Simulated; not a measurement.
The calculation used DFT PBE, scalar-relativistic, plane waves, PAW. All cells share a 420 eV cutoff and Γ-centred k meshes spaced about 0.3 Å⁻¹ or finer (0.25 for metals, 2π included). No spin polarisation.

These are static total energies at zero pressure.

Two relaxed structures of Sn₃Se₂:

A.

```
Sn Se
1.0
     3.08201    1.77940    8.67908
    -3.08201    1.77940    8.67908
     0.00000   -3.55880    8.67908
Sn Se
6 4
Direct
  0.38451 0.11549 0.75000
  0.88451 0.25000 0.61549
  0.11549 0.75000 0.38451
  0.75000 0.38451 0.11549
  0.25000 0.61549 0.88451
  0.61549 0.88451 0.25000
  0.67965 0.67965 0.67965
  0.82035 0.82035 0.82035
  0.17965 0.17965 0.17965
  0.32035 0.32035 0.32035
```

B.

```
Sn Se
1.0
     8.23803    0.00000    0.00000
     0.00000    8.23803    0.00000
     0.00000    0.00000    4.10138
Sn Se
6 4
Direct
  0.33146 0.16854 0.50000
  0.66854 0.83146 0.50000
  0.83146 0.33146 0.50000
  0.16854 0.66854 0.50000
  0.00000 0.00000 0.00000
  0.50000 0.50000 0.00000
  0.16108 0.33892 0.00000
  0.83892 0.66108 0.00000
  0.33892 0.83892 0.00000
  0.66108 0.16108 0.00000
```

Question: Which is lower in energy, and by how much?

Answer: B is lower, by 25 meV/atom. A has space group R-3c (No. 167), 28.6 Å³/atom and no gap on its mesh; B has space group P4/mbm (No. 127), 27.8 Å³/atom and no gap. Counting Se atoms around Sn (those within 1.25 times the shortest such distance or 1.15 times the sum of covalent radii, 1.27 where that leaves under three; a plus sign parts nearer from farther groups; the shortest distance is added where it exceeds 1.18 times the sum of covalent radii; a slash parts the counts of unlike sites), A has Sn 2+2 and B has Sn 4 from 3.1 Å/2+4. Both come from trial cells of a structure search, whose lowest cell (Cm, 28.5 Å³/atom) lies 160 meV/atom below the lower of the two.

For metals, differences of a few meV/atom aren't resolved. Cells relaxed within their symmetry can be saddle points. Some types were kept out of the candidates beforehand, so the set may lack a known form.

Timing: 3 of the runs behind this (PBE cell relaxation; inputs of 10 atoms) needed 4 to 6.9 min of wall time each, on 1 to 4 threads of Arm Neoverse V1. Launch command of the longest: `dft run input.yaml --threads 4 --pin off --max-ram 10240MiB --backend cpu --events-out ev --progress --plain --runs-dir out`. The hosts were shared, so the times are rough. The program was a development build.
